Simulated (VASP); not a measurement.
# NaH: band structure

NaH, Fm-3m (no. 225), 2 atoms in the cell. R2SCAN; PAW potentials Na_pv, H (PBE set).

What the run is for: bands; k points a path segment: 32; Route: KPOINTS_OPT.

## Input

INCAR:
```
  METAGGA = R2SCAN
  ISMEAR = 0
  SIGMA = 0.03
  LWAVE = False
  LCHARG = False
  NBANDS = 26
  PREC = Accurate
  LASPH = True
  LREAL = False
  ALGO = Normal
  EDIFF = 1E-7
  NELM = 120
  GGA_COMPAT = False
  ENCUT = 520
  EFERMI = MIDGAP
  LMIXTAU = True
```

KPOINTS:
```
Automatic mesh
0
Gamma
  10 10 10
  0 0 0
```

KPOINTS_OPT:
```
path GXWKGLUWLK,UX
32
line-mode
reciprocal
 0.0000000000  0.0000000000  0.0000000000  G
 0.5000000000  0.0000000000  0.5000000000  X

 0.5000000000  0.0000000000  0.5000000000  X
 0.5000000000  0.2500000000  0.7500000000  W

 0.5000000000  0.2500000000  0.7500000000  W
 0.3750000000  0.3750000000  0.7500000000  K

 0.3750000000  0.3750000000  0.7500000000  K
 0.0000000000  0.0000000000  0.0000000000  G

 0.0000000000  0.0000000000  0.0000000000  G
 0.5000000000  0.5000000000  0.5000000000  L

 0.5000000000  0.5000000000  0.5000000000  L
 0.6250000000  0.2500000000  0.6250000000  U

 0.6250000000  0.2500000000  0.6250000000  U
 0.5000000000  0.2500000000  0.7500000000  W

 0.5000000000  0.2500000000  0.7500000000  W
 0.5000000000  0.5000000000  0.5000000000  L

 0.5000000000  0.5000000000  0.5000000000  L
 0.3750000000  0.3750000000  0.7500000000  K

 0.6250000000  0.2500000000  0.6250000000  U
 0.5000000000  0.0000000000  0.5000000000  X
```

POSCAR:
```
NaH
1.0
    0.0000000000      2.4400000000      2.4400000000
    2.4400000000      0.0000000000      2.4400000000
    2.4400000000      2.4400000000      0.0000000000
Na H
1 1
Direct
    0.0000000000      0.0000000000      0.0000000000
    0.5000000000      0.5000000000      0.5000000000
```

Commands:
```
cat potpaw_PBE.64/Na_pv/POTCAR potpaw_PBE.64/H/POTCAR > POTCAR
mpirun -np 1 vasp_std > vasp.out
```

## Result

- Smallest gap over path and mesh (eV): 4.315
- Fermi level (eV): 0.609

Limits: r2SCAN gaps are mostly well below measured ones.

VASP 6.6.1 took 443 s on 1 core (AMD EPYC 9R45 (Zen 5)), a shared host.
